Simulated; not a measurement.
Start of a relaxation of CuNi:

```
Cu Ni
1.0
     2.64469    0.00000    0.00000
     0.00000    2.64469    0.00000
     0.00000    0.00000    3.38803
Cu Ni
1 1
Cartesian
  1.3223 1.3223 1.6940
  0.0000 0.0000 0.0000
```

Method: DFT PBE, scalar-relativistic, plane waves, PAW. Cutoff 420 eV, Gaussian smearing, Γ-centred meshes. Cell and atoms relax first on a coarse mesh and then on a finer one. In between, the cell is made exact in the group found at 0.06 Å. In metals the finer mesh still leaves noise of several meV/atom or more. The steps can't lower the symmetry of their start. Collinear spin, starting moments Ni 2.0 μB.

A guess keeps its type if space group and coordination stay and the shape of the cell changes little (axis ratios within about 15 %, angles within 6°); the volume may change.

Problem. Does this structure survive the relaxation?

Solution. It keeps its type. The symmetry stays P4/mmm (No. 123). The end has the CuAu (L1_0) type. The volume per atom shrinks by 4.3 %, from 11.8 to 11.3 Å³. The shortest distance goes from 2.52 Å (Cu–Ni) to 2.51 Å (Cu–Cu and Ni–Ni). The ratio c/a of the conventional cell changes by a factor of 1.12. Counting neighbours within 15 % of an atom's shortest distance, the start has Cu 12, Ni 12 and the end Cu 12, Ni 12.

The zero of energy is the elements' standard structures at the same level; no fitted shifts are applied.

Problem. At what energy does it end?

Solution. +0.05 eV/atom. A positive value: parting into the elements would lower its energy.

The last run used collinear spin, a 22×22×16 mesh (in the run's order of axes) for its 2-atom cell and Gaussian smearing of 0.10 eV. Symmetry constrained the relaxation, so the result can be a saddle point.

Wall time of the runs with 2 atoms in the input, where recorded: PBE single point, 15 s; PBE cell relaxation (2 runs), 63 s to 22 min each. They ran on one thread of AMD EPYC (Zen 3). Launch command: `dft run input.yaml --threads 1 --pin off --max-ram 2560MiB --backend cpu --events-out ev --progress --plain --runs-dir out`. The times give a sense of scale, and aren't a controlled comparison. The hosts were shared, so the times are rough. The program was a development build.
